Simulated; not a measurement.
The elements of this relaxed trial crystal are hidden behind letters.

```
lattice vectors (Å)
   1.8582    1.0728   14.9811
  -1.8582    1.0728   14.9811
   0.0000   -2.1457   14.9811
fractional positions
X 0.1096 0.1096 0.1096
X 0.8904 0.8904 0.8904
X 0.2995 0.2995 0.2995
X 0.7005 0.7005 0.7005
Z 0.5000 0.5000 0.5000
Q 0.2484 0.2484 0.2484
Q 0.7516 0.7516 0.7516
Q 0.0000 0.0000 0.0000
```

Method: DFT PBE, scalar-relativistic, plane waves, PAW. Settings of the last relaxation (8-atom cell): 420 eV, 12×12×12 k points, Gaussian smearing of 0.10 eV, no spin polarisation.

| Property | Result |
| --- | --- |
| Space group | R-3m (No. 166) |
| Conventional cell | a = 3.716 Å, c = 44.943 Å |
| Volume per atom | 22.40 Å³ |
| Density | 6.45 g/cm³ |
| Formation energy | −1.72 eV/atom |
| Gap on the 12×12×12 mesh of the 8-atom cell | 0 eV (a metal) |

Energies are uncorrected and count from the elements' standard states at the same level.

Question: X is a lanthanide, Z is a d-block element of period 5 and Q is a p-block element of period 2. Which elements are they?

Answer: X = La, Z = Nb, Q = O, so the formula is La4NbO3. Density times volume gives a mean mass of 6.45 × 22.40/1.6605 = 87.0 u per atom, and this set has 87.1 u. Around La on its first site lie 3 O at 2.42 Å and 3 Nb at 3.34 Å; Nb has 6 La at 3.34 Å and 6 Nb at 3.72 Å; around O on a site of symmetry 3m lie 4 La at 2.30–2.42 Å; 2 more sites not described. Other sets within the hints have nearly the same mass, so mass alone doesn't settle it; this one was computed.

An odd number of electrons in the primitive cell allows no gap without spin; a larger cell or a magnetic state could open one. The cell is a metal run without spin; a magnetic state may lie lower. Symmetry constrained the relaxation, so the result can be a saddle point. Another cell of the same search, in R-3m, lies 125 meV/atom lower, so this cell isn't the stable form at this level.

Wall time of the runs with 8 atoms in the input, where recorded: PBE single point, 2 min; PBE cell relaxation (3 runs), 4 to 18 min each. They ran on one thread of Arm Neoverse V1. Launch command: `dft run input.yaml --threads 1 --pin off --max-ram 2560MiB --backend cpu --events-out ev --progress --plain --runs-dir out`. The times give a sense of scale, and aren't a controlled comparison. The hosts were shared, so the times are rough. The program was a development build.
